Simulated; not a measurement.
## Calculated field gradients at the nuclei for FeWClO₄ with one atom moved

The cell is a computed structure from the Materials Project (it need not be an observed phase), relaxed with PBE at fixed cell and then changed (atom 2 (Fe) moved by 0.15 Å).

```
CELL_PARAMETERS angstrom
6.79976 0.00000 0.00000
0.00000 6.79976 0.00000
0.00000 0.00000 5.57694
ATOMIC_POSITIONS crystal
Fe 0.00000 0.50000 0.26573
Fe 0.49544 0.97848 0.73225
W 0.00000 0.00000 0.00000
W 0.50000 0.50000 0.00000
Cl 0.00000 0.50000 0.66074
Cl 0.50000 0.00000 0.33926
O 0.21537 0.00000 0.81572
O 0.50000 0.28463 0.81572
O 0.00000 0.21537 0.18428
O 0.00000 0.78463 0.18428
O 0.28463 0.50000 0.18428
O 0.50000 0.71537 0.81572
O 0.78463 0.00000 0.81572
O 0.71537 0.50000 0.18428
```

Atom numbers follow the list; atoms alike are taken as one site, whose name carries the number of the first.

Method: Kohn–Sham DFT, PBE, plane waves and PAW, scalar-relativistic, collinear spin, 420 eV cutoff, Γ-centred 3×3×4 k-points, Fermi–Dirac smearing 0.02 eV. Start moments as typed (μB): 5 on each Fe, none on the rest. The program fits them to the shells of the files, so those used differ somewhat.

V_zz is the principal component of the electric field gradient with the largest magnitude, η = (V_xx − V_yy)/V_zz and C_Q = eQV_zz/h. ν_Q = 3|C_Q|/[2I(2I − 1)].

35Cl: I = 3/2, Q = -81.12 mb; 17O: I = 5/2, Q = -25.58 mb. Quadrupole moments are those of Pyykkö's year-2017 table.

Q: Give the quadrupolar parameters of the distinct sites.

A: 

```json
{"site": "Cl5", "atoms (order as listed)": "5", "first shell": "1 Fe at 2.20 Å", "C_Q (MHz)": "-20.5", "η": "0.01", "ν_Q (MHz)": "10.2"}
{"site": "Cl6", "atoms (order as listed)": "6", "first shell": "1 Fe at 2.20 Å", "C_Q (MHz)": "-20.2", "η": "0.03", "ν_Q (MHz)": "10.1"}
{"site": "O7", "atoms (order as listed)": "7", "first shell": "1 W at 1.79 Å, 1 Fe at 1.97 Å, angle 158°", "C_Q (MHz)": "-2.72", "η": "0.27", "ν_Q (MHz)": "0.408"}
{"site": "O8", "atoms (order as listed)": "8", "first shell": "1 W at 1.79 Å, 1 Fe at 2.13 Å, angle 158°", "C_Q (MHz)": "-2.40", "η": "0.49", "ν_Q (MHz)": "0.360"}
{"site": "O9", "atoms (order as listed)": "9", "first shell": "1 W at 1.79 Å, 1 Fe at 1.99 Å, angle 158°", "C_Q (MHz)": "-2.69", "η": "0.33", "ν_Q (MHz)": "0.403"}
{"site": "O10", "atoms (order as listed)": "10", "first shell": "1 W at 1.79 Å, 1 Fe at 1.99 Å, angle 158°", "C_Q (MHz)": "-2.66", "η": "0.30", "ν_Q (MHz)": "0.398"}
{"site": "O11", "atoms (order as listed)": "11", "first shell": "1 W at 1.79 Å, 1 Fe at 1.99 Å, angle 158°", "C_Q (MHz)": "-2.68", "η": "0.32", "ν_Q (MHz)": "0.402"}
{"site": "O12", "atoms (order as listed)": "12", "first shell": "1 W at 1.79 Å, 1 Fe at 1.85 Å, angle 160°", "C_Q (MHz)": "-2.63", "η": "0.18", "ν_Q (MHz)": "0.394"}
{"site": "O13", "atoms (order as listed)": "13", "first shell": "1 W at 1.79 Å, 1 Fe at 2.03 Å, angle 158°", "C_Q (MHz)": "-2.66", "η": "0.33", "ν_Q (MHz)": "0.399"}
{"site": "O14", "atoms (order as listed)": "14", "first shell": "1 W at 1.79 Å, 1 Fe at 1.99 Å, angle 158°", "C_Q (MHz)": "-2.68", "η": "0.33", "ν_Q (MHz)": "0.403"}
```

At O7, O8, O9, O10, O11 and O12 and others V_zz points along the line of its two bonds (within 6°) in each case. At Cl5 and Cl6 V_zz points along its bond to Fe (within 2°) in each case.

Fe, W have no stable isotope with a ground-state quadrupole moment in the table, so these sites are left out.

The moments were started parallel, and the run ended with some of them reversed. The program didn't check the stability of this electronic state in full, so a lower one may lie near. Without spin–orbit coupling the gradients at and beside W can be off by some per cent, at some sites by more. The atoms aren't relaxed after the move (largest force 1.5 eV/Å). The magnetic order is the one that the run reached from its start moments, not necessarily the measured one.

Timing: the run behind this (14 atoms in its input) took 73 s of wall time on 4 threads of Arm Neoverse V1, with a peak memory of 1.3 GiB. Command: `dft run input.yaml --threads 4 --pin off --max-ram 8192MiB --backend cpu --events-out ev --progress --plain --runs-dir out`. The host was shared, and the program was a development build.
